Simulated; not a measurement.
Level of theory: DFT PBE, scalar-relativistic, plane waves, PAW. All cells share a 420 eV cutoff and Γ-centred k meshes spaced at most about 0.3 Å⁻¹ (about 0.25 or finer for metals, 2π included). No spin polarisation.

All energies are static (0 K, no zero-point motion).

Two forms of Be3SeO2 were relaxed alike.

A.

```yaml
crystal:
  lattice:
    - [5.16121, 0.00000, 0.00000]
    - [-2.58060, 4.46974, 0.00000]
    - [0.00000, 0.00000, 3.64589]
  atoms:
    - { symbol: Be, position: [0.50000, 0.00000, 0.00000] }
    - { symbol: Be, position: [0.00000, 0.50000, 0.00000] }
    - { symbol: Be, position: [0.50000, 0.50000, 0.00000] }
    - { symbol: Se, position: [0.00000, 0.00000, 0.50000] }
    - { symbol: O, position: [0.66667, 0.33333, 0.00000] }
    - { symbol: O, position: [0.33333, 0.66667, 0.00000] }
```

B.

```yaml
crystal:
  lattice:
    - [3.61719, 0.00000, 0.00000]
    - [0.00000, 3.61719, 0.00000]
    - [0.00000, 0.00000, 5.74508]
  atoms:
    - { symbol: Be, position: [0.50000, 0.00000, 0.64222] }
    - { symbol: Be, position: [0.00000, 0.50000, 0.64222] }
    - { symbol: Be, position: [0.50000, 0.50000, 0.33990] }
    - { symbol: Se, position: [0.50000, 0.50000, 0.87560] }
    - { symbol: O, position: [0.50000, 0.00000, 0.39137] }
    - { symbol: O, position: [0.00000, 0.50000, 0.39137] }
```

**Question.** Which is lower in energy, and by how much?

**Answer.** A is lower, by 0.32 eV/atom. A has space group P6/mmm (No. 191), 14.0 Å³/atom and a gap of 0.57 eV on its mesh; B has space group P4mm (No. 99), 12.5 Å³/atom and no gap. Counting O or Se atoms around Be (for each partner element, those within 1.25 times its shortest distance or 1.15 times the sum of covalent radii, where it is the nearest in units of that sum or under 1.3; a plus sign parts groups by distance over the sum of covalent radii; a slash parts the counts of unlike sites), A has Be 2 and B has Be 1+2/5+1. Both come from invented guesses. Shaken at random and relaxed again, B falls into a cell with space group Cm (No. 8), 0.72 eV/atom lower and the lowest form computed, so it is a saddle point or a shallow minimum.

No dispersion correction is applied, so the spacing and binding between layers, chains or molecules are poorly described (P6/mmm), and this can change margins and order among such cells. Kohn–Sham gaps at this level usually fall short of measured ones. The zero gap of P4mm may come from the functional, which often closes small gaps. Cells without such a test can be saddle points. Some types were kept out of the candidates beforehand, so the set may lack a known form.
